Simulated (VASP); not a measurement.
# CdI₂: band structure

CdI₂, sheet, 3 atoms in the cell. LDA, spin-orbit coupling; PAW potentials I, Cd (LDA set).

What the run is for: bands; k points a path segment: 32; Route: KPOINTS_OPT.

## Input

INCAR:
```
SYSTEM = CdI2
GGA = CA ; LSORBIT = .True.
MAGMOM = 0 0 0 0 0 0 0 0 0 ; LORBIT = 11
LDIPOL = .True. ; IDIPOL = 3
DIPOL = 0.5 0.5 0.500 ; ISMEAR = 0
SIGMA = 0.03 ; LWAVE = .False.
LCHARG = .False. ; NBANDS = 72
PREC = Accurate ; LASPH = .True.
LREAL = .False. ; ALGO = Normal
EDIFF = 1E-7 ; NELM = 200
GGA_COMPAT = .False. ; ENCUT = 550
EFERMI = MIDGAP ; NELMDL = -8
KPAR = 8
```

KPOINTS:
```
Automatic mesh
0
Gamma
  13 13 1
  0 0 0
```

KPOINTS_OPT:
```
path GMKGALHA,LM,KH
32
line-mode
reciprocal
 0.0000000000  0.0000000000  0.0000000000  G
 0.5000000000  0.5000000000  0.0000000000  M

 0.5000000000  0.5000000000  0.0000000000  M
 0.3333333333  0.0000000000  0.0000000000  K

 0.3333333333  0.0000000000  0.0000000000  K
 0.0000000000  0.0000000000  0.0000000000  G

 0.0000000000  0.0000000000  0.0000000000  G
 0.0000000000  0.0000000000 -0.5000000000  A

 0.0000000000  0.0000000000 -0.5000000000  A
 0.5000000000  0.5000000000 -0.5000000000  L

 0.5000000000  0.5000000000 -0.5000000000  L
 0.3333333333  0.0000000000 -0.5000000000  H

 0.3333333333  0.0000000000 -0.5000000000  H
 0.0000000000  0.0000000000 -0.5000000000  A

 0.5000000000  0.5000000000 -0.5000000000  L
 0.5000000000  0.5000000000  0.0000000000  M

 0.3333333333  0.0000000000  0.0000000000  K
 0.3333333333  0.0000000000 -0.5000000000  H
```

POSCAR:
```
CdI2
1.0
    4.2440000000      0.0000000000      0.0000000000
    6.3660000000      3.6754118137      0.0000000000
    0.0000000000      0.0000000000     19.4185256000
I Cd
2 1
Direct
    0.0000000000      1.0000000000      0.4119777250
    0.0000000002      0.3333333332      0.5880222750
    0.0000000001      0.6666666666      0.5000000000
```

Commands:
```
cat potpaw_LDA.64/I/POTCAR potpaw_LDA.64/Cd/POTCAR > POTCAR
mpirun -np 8 vasp_ncl > vasp.out
```

## Result

- Smallest gap over path and mesh (eV): 2.021
- Fermi level (eV): -2.192

Limits: LDA gaps are mostly well below measured ones; the sheet's bonds weren't relaxed; path segments along the third axis mean nothing for it.

VASP 6.6.1 took 2332 s on 8 cores (Intel Xeon Platinum 8488C (Sapphire Rapids)), a shared host.
